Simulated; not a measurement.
**CdHg3Te4: properties of a relaxed candidate**

Aim: for this structure of CdHg3Te4, see whether it has a gap, which orbitals make up the states near it and how charge is shared, tighten the relaxation and compute its phonons.

Method: DFT PBE, scalar-relativistic, plane waves, PAW.

1 further run of the same task is left out (set aside as unsound or not needed). Runs told in other sessions of the task aren't counted.

**1. The system as given**

The structure is tetragonal, space group P-4m2 (No. 115). Conventional cell: a = 4.700 Å, b = 4.700 Å, c = 13.268 Å, α = 90.00°, β = 90.00°, γ = 90.00°. Cd (site symmetry -4m2) is surrounded by 4 Te at 2.87 Å. Hg (site symmetry 2mm) is surrounded by 4 Te at 2.88 Å. Around Hg (site symmetry -4m2) lie 4 Te at 2.88 Å. Te (site symmetry 2mm) is surrounded by 2 Cd at 2.87 Å and 2 Hg at 2.88 Å. Around Te (site symmetry 2mm) lie 4 Hg at 2.88 Å.

Structure file:

```
CELL_PARAMETERS angstrom
4.69973 0.00000 0.00000
0.00000 4.69973 0.00000
0.00000 0.00000 13.26787
ATOMIC_POSITIONS crystal
Cd 0.50000 0.50000 0.50000
Hg 0.00000 0.00000 0.74949
Hg 0.00000 0.00000 0.25051
Hg 0.50000 0.50000 0.00000
Te 0.50000 0.00000 0.37617
Te 0.00000 0.50000 0.12531
Te 0.50000 0.00000 0.87469
Te 0.00000 0.50000 0.62383
```

It is the end of an earlier relaxation with the same method, from a generated guess; it is a trial structure. At a tolerance of 0.05 Å it has space group P-4m2 (No. 115); it has 36.63 Å³/atom, an uncorrected energy of -0.24 eV/atom over the elements.

**2. Static run: bands, density of states and charges**

File input.yaml:

```yaml
crystal:
  lattice:
    - [4.6997292, 0.0, 0.0]
    - [0.0, 4.6997292, 0.0]
    - [0.0, 0.0, 13.2678677]
  atoms:
    - { symbol: Cd, position: [0.5, 0.5, 0.5] }
    - { symbol: Hg, position: [0.0, 0.0, 0.749487] }
    - { symbol: Hg, position: [0.0, 0.0, 0.250513] }
    - { symbol: Hg, position: [0.5, 0.5, 0.0] }
    - { symbol: Te, position: [0.5, 0.0, 0.376172] }
    - { symbol: Te, position: [0.0, 0.5, 0.125307] }
    - { symbol: Te, position: [0.5, 0.0, 0.874693] }
    - { symbol: Te, position: [0.0, 0.5, 0.623828] }
basis:
  ecutwfc: 420
kpoints:
  mp_grid: { grid: [8, 8, 4] }
  band_path:
    path:
      - [[0.0, 0.0, 0.0], [0.0, 0.5, 0.0], [0.5, 0.5, 0.0], [0.0, 0.0, 0.0], [0.0, 0.0, 0.5], [0.0, 0.5, 0.5], [0.5, 0.5, 0.5], [0.0, 0.0, 0.5]]
      - [[0.0, 0.5, 0.0], [0.0, 0.5, 0.5]]
      - [[0.5, 0.5, 0.0], [0.5, 0.5, 0.5]]
    npoints: 14
hamiltonian:
  xc: pbe
scf:
  occupations: { method: gaussian, width: 0.1 }
  n_extra_bands: 20
output:
  forces: true
  stress: true
  eigenvalues: true
  populations: true
  dos: { projected: true, de: 0.02, nscf_kmesh: { grid: [10, 10, 5] } }
  bader: true
  write_density: true
  write_potential: true
  elf: true
  volumetric_format: npy
```

Started as:

```sh
$ dft run input.yaml --threads 4 --pin off --max-ram 8192MiB --backend cpu --events-out ev --progress --plain --runs-dir out
```

The log of the run:

```text
Warning: RAYON_NUM_THREADS=4 ignored (pool sized by the plan → 4); use --threads N
scf.n_extra_bands = 20 over 72 filled bands (N_el = 144.0): the run solves 92 bands
Engine: dft, aarch64-unknown-linux-gnu
Pseudopotentials: kind: paw
Pseudopotential: Cd, paw, valence charge 20, recommended cutoff 420 eV (normal), Cd.paw
Pseudopotential: Hg, paw, valence charge 20, recommended cutoff 420 eV (normal), Hg.paw
Pseudopotential: Te, paw, valence charge 16, recommended cutoff 420 eV (normal), Te.paw
Functional definition: PBE
  parameter kappa = 0.804
  parameter beta = 0.06672455060314922
  exchange = pbe_x(kappa = kappa, mu = beta*pi^2/3)
  correlation = pbe_c(beta = beta)
Crystal: 8 atoms, lattice volume = 293.053 Å³
Basis set: ecut = 420 eV, 5733 PW (Γ), exchange–correlation on 64×64×180 points (8 copies of the dense FFT grid, shifted against one another)
Bands: 92, of which v1, the nominal top of the filled ones, is band 72 counted from 1 (71 counted from 0)
Symmetry: 8 space group operations
Space group: P-4m2 (ITA 115), of the structure as read, at distance tolerance 6.6e-5 Å
k-points: 45 of 256 (time reversal used)
Non-local potential: Cd, projectors of the file, l = 0: 3, l = 1: 2, l = 2: 2, l = 3: 1
Non-local potential: Hg, projectors of the file, l = 0: 3, l = 1: 2, l = 2: 2, l = 3: 1
Non-local potential: Te, projectors of the file, l = 0: 2, l = 1: 2, l = 2: 2, l = 3: 2
PAW form: soft (Blöchl's): semilocal exchange-correlation on the pseudo side does not see the compensation charge
PAW one-centre angular grid: Cd, 590 points (default); XC on 64 Gauss nodes
PAW one-centre angular grid: Hg, 590 points (default); XC on 64 Gauss nodes
PAW one-centre angular grid: Te, 590 points (default); XC on 64 Gauss nodes
Initial density: superposition of atomic densities (neutral atoms: chi_scale 0, normalization atom), corrected by the library's trained network
Initial wavefunctions: pseudopotential atomic-orbital guess
Functional: x = pbe(κ = 0.804, μ = 0.2195149727645171), c = pbe(β = 0.06672455060314922)
SCF iter   1: F=—  HF=-77616.567422 eV  |F-HF|=—  |Δ(HF+E_count)|=         —  Δρ=1.15e-3  dr2=8.91e-3  ethr=1.77e-3  ⟨swp⟩=6.8  Hψ=16348  notcnv=0  defer=214
preconditioner: auto → Resta (q_TF=auto, 2.424 Å⁻¹)  ε∞=3.7  [insulator: Δε(μ)=0.476 eV  Ē_g=11.141 eV  σ=0.100 eV  W_gap=0.79  n_scr=74 (ndim 8)  ℏωp=18.4 eV  f_vac=0.206  D(μ)=0.19/eV (n_scr^D=0)  ε∞_Penn≈3.7]
SCF iter   2: F=—  HF=-77616.568669 eV  |F-HF|=—  |Δ(HF+E_count)|=   1.25e-3  Δρ=7.21e-4  dr2=3.24e-3  ethr=6.19e-6  ⟨swp⟩=2.8  Hψ=6754  notcnv=0  defer=246
SCF iter   3: F=—  HF=-77616.569035 eV  |F-HF|=—  |Δ(HF+E_count)|=   3.66e-4  Δρ=2.70e-4  dr2=3.56e-4  ethr=2.25e-6  ⟨swp⟩=2.0  Hψ=5121  notcnv=0  defer=246
SCF iter   4: F=—  HF=-77616.569106 eV  |F-HF|=—  |Δ(HF+E_count)|=   7.05e-5  Δρ=1.18e-4  dr2=6.69e-5  ethr=2.48e-7  ⟨swp⟩=2.2  Hψ=5246  notcnv=0  defer=246
SCF iter   5: F=—  HF=-77616.569162 eV  |F-HF|=—  |Δ(HF+E_count)|=   5.62e-5  Δρ=4.66e-5  dr2=2.36e-5  ethr=4.65e-8  ⟨swp⟩=2.0  Hψ=5037  notcnv=0  defer=246
SCF iter   6: F=—  HF=-77616.569189 eV  |F-HF|=—  |Δ(HF+E_count)|=   2.74e-5  Δρ=2.63e-5  dr2=3.58e-6  ethr=1.64e-8  ⟨swp⟩=2.0  Hψ=5109  notcnv=0  defer=246
SCF iter   7: F=—  HF=-77616.569191 eV  |F-HF|=—  |Δ(HF+E_count)|=   1.45e-6  Δρ=7.04e-6  dr2=1.38e-7  ethr=2.48e-9  ⟨swp⟩=2.0  Hψ=6561  notcnv=0  defer=246
SCF iter   8: F=-77616.569191 eV  HF=-77616.569191 eV  |F-HF|=9.23e-9  |Δ(HF+E_count)|=   2.99e-7  Δρ=3.58e-6  dr2=3.47e-8  ethr=6.94e-11  ⟨swp⟩=17.4  Hψ=33008  notcnv=0
SCF 1 converged in 8 iterations: F = -77616.569191 eV  dr2 = 3.47e-8
NSCF: frozen V_eff on 129 k-points
NSCF: frozen V_eff on 63 k-points
SCF converged after 8 iterations
Free energy (F): -77616.569191 eV
Harris-Foulkes:  -77616.569191 eV  (|F-HF|=9.23e-9)
Internal energy: -77616.568259 eV  (E = F + TS)
E sigma→0 (E₀):  -77616.568725 eV
Entropy (-TS):   -0.000932 eV (-0.117 meV/atom)
Fermi energy:    7.281298 eV
--- Per-component energies (eV) ---
  E_band       = -3235.688285
  E_kinetic    = 3032.820961
  E_local      = -20517.538109  (includes V_loc(G=0)·N_el)
  E_nonlocal   = -989.770863
  E_hartree    = 10021.718944
  E_xc         = -1332.033704
  E_vxc        = -1420.767710  (∫ρ·V_xc dr)
  E_paw        = -52566.230088  (= ΣΔE_a)
  E_vpaw       = -3383.876885  (= ΣTr[D̂ρ^β])
  E_aug_tail   = 0.002061  (compensation charges beyond the density's cutoff)
  E_ewald      = -15265.537461
  E_smearing   = -0.000932  (= −TS)
  E_closure    = 0.000000  (closes the sum)
  Σ components = -77616.569191   (vs F -77616.569191, Δ=0.00e0)
--- Forces (eV/Å), atoms counted from 1 ---
  atom   1  Cd     0.00000000     0.00000000     0.00000000
  atom   2  Hg     0.00000000     0.00000000     0.00076006
  atom   3  Hg     0.00000000     0.00000000    -0.00076006
  atom   4  Hg     0.00000000     0.00000000     0.00000000
  atom   5  Te    -0.00000000     0.00000000    -0.00383578
  atom   6  Te     0.00000000     0.00000000     0.00036099
  atom   7  Te    -0.00000000     0.00000000    -0.00036099
  atom   8  Te    -0.00000000     0.00000000     0.00383578
  max |Σ_I F_I| component: 4.66e-18 eV/Å
--- Stress (GPa, compression-positive) ---
        0.012890       0.000000      -0.000000
        0.000000       0.012890       0.000000
       -0.000000       0.000000       0.019095
  P = ⅓ Tr σ = 0.0150 GPa (0.150 kbar)
--- Band table (eV; the first three rows and the last of 45) ---
  k-point 0: bands = ["-107.2643", "-107.2580", "-107.2580", "-95.0158", "-56.0778", "-56.0771", "-56.0771", "-55.7207", "-55.7207", "-55.7206", "-55.7161", "-55.7161", "-55.7157", "-55.7157", "-55.7128", "-55.7128", "-29.1903", "-29.1900", "-29.1899", "-29.1899", "-29.1897", "-29.1897", "-29.1851", "-29.1850", "-29.1848", "-29.1847", "-29.0722", "-29.0722", "-29.0721", "-29.0721", "-29.0545", "-29.0543", "-29.0474", "-29.0474", "-29.0427", "-29.0426", "-4.0674", "-3.7922", "-3.7305", "-3.4630", "-1.0553", "-1.0553", "-0.9401", "-0.9009", "-0.8896", "0.4432", "0.4489", "0.4489", "0.5286", "0.5405", "0.5405", "0.6461", "0.6461", "0.6908", "0.7794", "0.8365", "0.8520", "0.8735", "0.8885", "1.0726", "2.4559", "3.9397", "4.3643", "5.3450", "5.3450", "6.0843", "6.0843", "6.2046", "6.2046", "6.6865", "7.2189", "7.2245", "7.2245", "9.1357", "9.1972", "9.5989", "9.9343", "10.4159", "10.4514", "11.6704", "11.6704", "11.6709", "13.3938", "13.3938", "13.4114", "13.4114", "13.9069", "14.0006", "14.0866", "15.2810", "15.8138", "15.8138"]
  k-point 1: bands = ["-107.2643", "-107.2580", "-107.2580", "-95.0158", "-56.0778", "-56.0771", "-56.0771", "-55.7207", "-55.7207", "-55.7206", "-55.7161", "-55.7161", "-55.7157", "-55.7157", "-55.7128", "-55.7128", "-29.1903", "-29.1900", "-29.1899", "-29.1899", "-29.1897", "-29.1897", "-29.1851", "-29.1850", "-29.1848", "-29.1847", "-29.0722", "-29.0722", "-29.0721", "-29.0721", "-29.0545", "-29.0543", "-29.0474", "-29.0474", "-29.0427", "-29.0426", "-4.0507", "-3.8705", "-3.6458", "-3.4860", "-1.0553", "-1.0553", "-0.9400", "-0.9009", "-0.8896", "0.4377", "0.4472", "0.4472", "0.5405", "0.5445", "0.5445", "0.6439", "0.6439", "0.7008", "0.7832", "0.8381", "0.8520", "0.8735", "0.8885", "1.0227", "2.5963", "3.5431", "4.8057", "5.3987", "5.3987", "5.8197", "5.8197", "6.2084", "6.5040", "6.5040", "7.1265", "7.1265", "7.7037", "8.8974", "9.2292", "9.5658", "9.9872", "10.2917", "10.6737", "11.4581", "11.8110", "11.8110", "12.7464", "12.7464", "14.1084", "14.1194", "14.1194", "14.2635", "14.3606", "15.0512", "15.5073", "15.5073"]
  k-point 2: bands = ["-107.2643", "-107.2580", "-107.2580", "-95.0158", "-56.0778", "-56.0771", "-56.0771", "-55.7207", "-55.7207", "-55.7206", "-55.7161", "-55.7161", "-55.7157", "-55.7157", "-55.7128", "-55.7128", "-29.1903", "-29.1900", "-29.1899", "-29.1899", "-29.1897", "-29.1897", "-29.1851", "-29.1850", "-29.1848", "-29.1847", "-29.0722", "-29.0722", "-29.0721", "-29.0721", "-29.0545", "-29.0543", "-29.0474", "-29.0474", "-29.0427", "-29.0426", "-4.0246", "-3.9264", "-3.5533", "-3.5485", "-1.0553", "-1.0553", "-0.9400", "-0.9008", "-0.8896", "0.4332", "0.4455", "0.4455", "0.5485", "0.5485", "0.5509", "0.6414", "0.6414", "0.7131", "0.7902", "0.8424", "0.8520", "0.8736", "0.8884", "0.9672", "2.8339", "3.1880", "5.2640", "5.5202", "5.5202", "5.6084", "5.6084", "5.7282", "6.7837", "6.7837", "6.9271", "6.9271", "8.2358", "8.4843", "9.2345", "9.5374", "10.0779", "10.1886", "11.0180", "11.0729", "12.1872", "12.1872", "12.2024", "12.2024", "14.4796", "14.5697", "14.8365", "14.8365", "14.8478", "14.8695", "14.8695", "14.9472"]
  k-point 44: bands = ["-107.2643", "-107.2580", "-107.2580", "-95.0158", "-56.0778", "-56.0771", "-56.0771", "-55.7207", "-55.7207", "-55.7205", "-55.7162", "-55.7162", "-55.7157", "-55.7157", "-55.7129", "-55.7129", "-29.1904", "-29.1902", "-29.1899", "-29.1899", "-29.1896", "-29.1896", "-29.1849", "-29.1849", "-29.1848", "-29.1848", "-29.0725", "-29.0721", "-29.0718", "-29.0718", "-29.0545", "-29.0545", "-29.0478", "-29.0474", "-29.0422", "-29.0422", "-3.4811", "-3.4811", "-3.4495", "-3.4495", "-0.9892", "-0.9565", "-0.9005", "-0.7702", "-0.7702", "0.5986", "0.6262", "0.6462", "0.6539", "0.6539", "0.6935", "0.7297", "0.7678", "0.8204", "0.8694", "0.8776", "1.0110", "1.0110", "1.2723", "1.2723", "2.2608", "2.3023", "2.3173", "3.0394", "5.1541", "5.1568", "5.1936", "5.1936", "5.2073", "5.2073", "5.2347", "5.2478", "9.5529", "9.6709", "9.6875", "10.3471", "10.5144", "10.5144", "10.6564", "10.6564", "14.2185", "14.3182", "14.3182", "14.3356", "14.3441", "14.3779", "14.3779", "14.4669", "16.0197", "16.1966", "16.2043", "16.2168"]
--- Löwdin populations: 8 sites ---
  site symbol       q [e]
     0     Cd     18.8844
     1     Hg     19.0636
     2     Hg     19.0636
     3     Hg     19.0644
     4     Te     16.8096
     5     Te     16.7121
     6     Te     16.7121
     7     Te     16.8096
  spilling = 0.006115 (of n_electrons = 144.000000)
--- Bader charges: 8 sites ---
  site symbol  charge [e]  shift [e]
     0     Cd      0.5122     0.0005
     1     Hg      0.1373     0.0000
     2     Hg      0.1373     0.0000
     3     Hg      0.1324     0.0000
     4     Te     -0.3275     0.0003
     5     Te     -0.1321     0.0000
     6     Te     -0.1321     0.0000
     7     Te     -0.3275     0.0003
  estimated error of the sums over rays = 3.4e-4 e
```

Run time: 2.6 min. Hardware: 4 threads of Arm Neoverse V2, shared host; peak memory 2.4 GiB.

Per atom:

```csv
atom,Löwdin electrons,Bader charge (e),Bader volume (Å³)
Cd1,18.88,+0.51,26.7
Hg2,19.06,+0.14,31.9
Hg3,19.06,+0.14,31.9
Hg4,19.06,+0.13,31.9
Te5,16.81,-0.33,43.6
Te6,16.71,-0.13,41.3
Te7,16.71,-0.13,41.3
Te8,16.81,-0.33,43.6
```

The Löwdin counts miss 0.88 of the 144 electrons, which the atomic orbitals do not span, so they are no charges.

From bands.tsv, the levels nearest the Fermi level at the path's corners, in eV from the Fermi level:

```
point  band 69  band 70  band 71  band 72  band 73  band 74  band 75  band 76
    Γ    -1.08    -0.59    -0.06    -0.06    -0.06     1.85     1.92     2.32
    X    -0.84    -0.82    -0.81    -0.81     0.71     1.02     2.03     2.42
    M    -1.94    -1.92    -1.92    -1.89     1.83     2.16     2.66     2.66
    Γ    -1.08    -0.59    -0.06    -0.06    -0.06     1.85     1.92     2.32
    Z    -0.50    -0.50    -0.35    -0.35     0.95     1.20     1.95     2.26
    R    -1.03    -0.83    -0.81    -0.81     1.42     1.44     1.46     2.09
    A    -2.07    -2.07    -2.05    -2.03     2.27     2.39     2.41     3.07
    Z    -0.50    -0.50    -0.35    -0.35     0.95     1.20     1.95     2.26
    X    -0.84    -0.82    -0.81    -0.81     0.71     1.02     2.03     2.42
    R    -1.03    -0.83    -0.81    -0.81     1.42     1.44     1.46     2.09
    M    -1.94    -1.92    -1.92    -1.89     1.83     2.16     2.66     2.66
    A    -2.07    -2.07    -2.05    -2.03     2.27     2.39     2.41     3.07
```

States per cell in windows of 1 eV, from dos.tsv and pdos.tsv (zero at the Fermi level):

| from | to | total | Hg 6s | Hg 5d | Te 5p |
| --- | --- | --- | --- | --- | --- |
| -8 | -7 | 0.00 | 0.00 | 0.00 | 0.00 |
| -7 | -6 | 29.97 | 0.26 | 28.13 | 1.16 |
| -6 | -5 | 0.10 | 0.04 | 0.03 | 0.03 |
| -5 | -4 | 5.24 | 1.94 | 0.32 | 2.38 |
| -4 | -3 | 1.93 | 0.33 | 0.14 | 0.92 |
| -3 | -2 | 4.21 | 0.16 | 0.18 | 3.51 |
| -2 | -1 | 8.90 | 0.11 | 0.39 | 7.84 |
| -1 | 0 | 3.63 | 0.02 | 0.21 | 3.21 |
| 0 | 1 | 0.31 | 0.10 | 0.00 | 0.15 |
| 1 | 2 | 3.11 | 1.14 | 0.02 | 1.42 |
| 2 | 3 | 4.51 | 1.06 | 0.02 | 1.82 |
| 3 | 4 | 2.72 | 0.07 | 0.00 | 0.23 |
| 4 | 5 | 6.13 | 0.07 | 0.01 | 0.28 |
| 5 | 6 | 7.85 | 0.05 | 0.01 | 0.26 |

A further 90 or so states lie below the table's range.

Density in a lattice plane of the grid's cell (edges 4.70 and 13.27 Å, at 0.500 of the third edge), which holds Cd and Hg and Te.

Values in e/Å³, 12 rows by 6 columns:
```
 0.01  0.03  0.18  0.53  0.18  0.03
 0.01  0.01  0.02  0.02  0.02  0.01
 0.10  0.05  0.01  0.01  0.01  0.05
 4.90  0.62  0.09  0.02  0.09  0.62
 5.46  0.72  0.24  0.34  0.24  0.72
 0.11  0.13  1.97 25.50  1.97  0.13
 0.01  0.02  0.12  0.34  0.12  0.02
 0.01  0.01  0.02  0.02  0.02  0.01
 0.10  0.06  0.01  0.01  0.01  0.06
 5.31  0.63  0.08  0.02  0.08  0.63
 5.24  0.70  0.28  0.53  0.28  0.70
 0.09  0.14  2.59 17.39  2.59  0.14
```
Columns run along the first of these edges and rows up along the second, over one cell in 6 and 12 even steps from the bottom left corner. Atoms in the plane (fractional): Cd at (0.50, 0.50), Hg at (0.50, 0.00), Te at (0.00, 0.13), Te at (0.00, 0.62).

ELF in the same plane.

Ten even steps from ' ' (0.00) to '@' (0.91):
```
  ..--==++==--..
    ..::::::..  
                
                
==--..      ..--
++****..  ..****
  --##--  --##--
  --##::..::##--
++**----++----**
++==..++@@++..==
  ....--++--....
    ..........  
                
                
==--..      ..--
++**++..  ..++**
  --**--  --**--
  --**::::::**--
++**--==++==--**
==--::++%%++::--
```
Columns run along the first of these edges and rows up along the second, over one cell in 8 and 20 even steps from the bottom left corner. Atoms in the plane (fractional): Cd at (0.50, 0.50), Hg at (0.50, 0.00), Te at (0.00, 0.13), Te at (0.00, 0.62).

Both are smooth fields of the valence electrons: close to the nuclei they are not physical.

Maxima of ELF outside the ion cores: 0.69 beside Te, off the lines to its neighbours, 1.3 Å from Te.

**3. Tight relaxation for the response runs, on the response runs' mesh and smearing**

File input.yaml:

```yaml
crystal:
  lattice:
    - [4.6997292, 0.0, 0.0]
    - [0.0, 4.6997292, 0.0]
    - [0.0, 0.0, 13.2678677]
  atoms:
    - { symbol: Cd, position: [0.5, 0.5, 0.5] }
    - { symbol: Hg, position: [0.0, 0.0, 0.749487] }
    - { symbol: Hg, position: [0.0, 0.0, 0.250513] }
    - { symbol: Hg, position: [0.5, 0.5, 0.0] }
    - { symbol: Te, position: [0.5, 0.0, 0.376172] }
    - { symbol: Te, position: [0.0, 0.5, 0.125307] }
    - { symbol: Te, position: [0.5, 0.0, 0.874693] }
    - { symbol: Te, position: [0.0, 0.5, 0.623828] }
basis:
  ecutwfc: 420
kpoints:
  mp_grid: { grid: [8, 8, 4] }
hamiltonian:
  xc: pbe
scf:
  occupations: { method: fermi_dirac, width: 0.15 }
output:
  forces: true
  stress: true
  eigenvalues: true
relax:
  adjacent_minimum: "off"
  f_tol: 0.001
  max_steps: 60
  cell: { stress_tol: 0.01 }
```

Started as:

```sh
$ dft run input.yaml --threads 4 --pin off --max-ram 8192MiB --backend cpu --events-out ev --progress --plain --runs-dir out
```

The log of the run (excerpt; [...] marks lines left out):

```text
Warning: RAYON_NUM_THREADS=4 ignored (pool sized by the plan → 4); use --threads N
band count auto-derived: 89 (N_el = 144.0; filled up to band 72; 87 by the electrons, moments and atoms)
[...]
[... 5 set-up lines as earlier in the session ...]
[...]
Crystal: 8 atoms, lattice volume = 293.053 Å³
Basis set: ecut = 420 eV, 5733 PW (Γ), exchange–correlation on 64×64×180 points (8 copies of the dense FFT grid, shifted against one another)
Bands: 89, of which v1, the nominal top of the filled ones, is band 72 counted from 1 (71 counted from 0)
[... 1 set-up line as earlier in the session ...]
[...]
  cell:  # Å, volume = 293.3538 Å³
    - [4.700630917225855, -8.516825262417122e-36, 5.791441178443643e-34]
    - [-8.516825262417122e-36, 4.700630917225855, 0.0]
    - [1.6349894233889553e-33, 0.0, 13.276373866726349]
  atoms:
    - { symbol: Cd, position: [0.49999999999999994, 0.49999999999999994, 0.49999999999999994] }
    - { symbol: Hg, position: [4.882334439195142e-35, -1.9303340960505108e-85, 0.7495244149780281] }
    - { symbol: Hg, position: [1.1029273536411325e-34, -9.651670480252554e-86, 0.250475585021972] }
    - { symbol: Hg, position: [0.49999999999999994, 0.49999999999999994, -1.0214548006134252e-21] }
    - { symbol: Te, position: [0.49999999999999994, -1.6704779438076223e-52, 0.3761313008511452] }
    - { symbol: Te, position: [3.2543560376667964e-34, 0.49999999999999994, 0.12529506494642684] }
    - { symbol: Te, position: [0.49999999999999994, -1.6704779438076223e-52, 0.8747049350535732] }
    - { symbol: Te, position: [4.242028283235123e-35, 0.49999999999999994, 0.6238686991488546] }
```

Wall time 2 min (4 threads of Arm Neoverse V2, shared host); peak memory 1.3 GiB.

Step by step:

```csv
step,energy from step 1 (eV/cell),largest force component (eV/Å),pressure (GPa),volume (Å³)
1,0.0000,0.0022,0.03,293.05
2,0.0001,0.0025,-0.02,293.49
3,0.0000,0.0002,0.00,293.35
4,0.0000,0.0002,0.00,293.35
```

Step 1 is the start. Step 4 repeats the geometry before it on a plane-wave basis chosen anew for that cell, so its energy need not be comparable with the rows above.

|  | before | after | change |
| --- | --- | --- | --- |
| a (Å) | 4.700 | 4.701 | 0.0 % |
| b (Å) | 4.700 | 4.701 | 0.0 % |
| c (Å) | 13.268 | 13.276 | +0.1 % |
| volume (Å³/atom) | 36.63 | 36.67 | +0.1 % |
| shortest distance (Å) | 2.867 | 2.869 | 0.0 % |
| space group (0.01 Å) | P-4m2 | P-4m2 | same |

Forces and stress were held to the start's 8 operations: a distortion of lower symmetry was not tested.

(Continued in part 2 of 2.)
